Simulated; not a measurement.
# Notes on In3Os

```xyz
8
Lattice="5.9763 0.0000 0.0000 2.9881 -5.2079 0.0000 1.9282 0.0000 -5.6967" Properties=species:S:1:pos:R:3 pbc="T T T"
In    4.9039   -3.4164   -1.2988
In    8.9768   -3.4164   -4.3979
In    5.9887   -1.7915   -4.3979
In    1.9158   -1.7915   -1.2988
Os    2.9881   -3.4684    0.0000
Os    5.9763   -1.7394    0.0000
In    2.8849    0.0000   -4.4093
In    5.0196    0.0000   -1.2875
```

The numbers come from plane-wave PAW DFT: PBE, no spin polarisation, 420 eV, 6×6×5 Γ-centred k points, fermi-dirac occupations (width 0.1 eV). Nothing was relaxed.

What does the stress say?

The pressure is 41.8 GPa (compression positive), so with the atoms held at these fractions the cell would first expand; the forces are large, so a full relaxation may end otherwise. The principal stresses 35.6, 40.3, 49.4 GPa differ, so its shape would change too.

Is it stable against the elements?

1.54 eV an atom against the elements' usual phases (free molecules for gases, crystals otherwise, with no correction for O₂ or N₂), so at this geometry it isn't bound against them. Relaxing would lower it.

Is there a gap?

It is a metal, with about 3.3 states/eV a cell as the mean within 0.25 eV of the Fermi level, mostly In p (44 %), Os d (35 %) and In s (14 %).

What do density and ELF say about some of the short contacts?

In–Os at 2.32 Å: least valence density 0.72 e/Å³ and ELF 0.28 there. These are pseudo-fields; inside the PAW spheres they differ from the all-electron ones.

Origin: a known structure type with other elements, at an estimated volume, so it need not be a known compound. Caveats: atoms or cell far from equilibrium.

Cost: the run behind this (8 atoms in its input) took 2 min of wall time on one thread (processor not recorded). The program was a development build.
